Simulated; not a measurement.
Level: r2SCAN, no spin polarisation; 500 eV; 9×9×7 Γ-centred mesh; fermi-dirac occupations (width 0.0499 eV); the program, fixed geometry.

Computed maps in the lattice plane spanned by a (left to right, 4.61 Å, 14 points from zero) and b (bottom to top, 4.61 Å, 14 points from zero), 60° apart, at height 0.964 along c. The fields are smooth PAW ones with compensation charges, not the true ones near nuclei.

Valence density. Digits on a logarithmic scale: 0 up to 0.03 e/Å³, each further digit a factor of 1.6, 9 from 1.3 e/Å³ up:
```
99973223322379
99974234443247
67763235665323
23432235787532
11111124688642
11111113467643
11111111345543
11111111123332
11111111112222
21111111112343
63111111113677
97411111114799
99731111113799
99962111112699
```

Q: The cell is CaHPbS. Which atoms lie within 0.2 Å of this plane, and where (fractions of a and b)?

A: H at (0.67, 0.67), Ca at (0.00, 0.00). The whole cell:
```xyz
4
Lattice="2.3050 3.9924 0.0000 -2.3050 3.9924 0.0000 0.0000 0.0000 5.2226" Properties=species:S:1:pos:R:3 pbc="T T T"
H     0.0002    5.3231    5.0346
Pb   -0.0002    2.6617    2.3319
S     0.0002    5.3231    3.2192
Ca    0.0000    0.0000    0.0000
```

Origin: a known structure type with other elements, at an estimated volume, so it need not be a known compound. Caveats: many states at the Fermi level without spin polarisation, so a magnetic state may lie lower.

Timing: the run behind this (4 atoms in its input) needed 84 s of wall time on one thread (processor not recorded). The program was a development build.
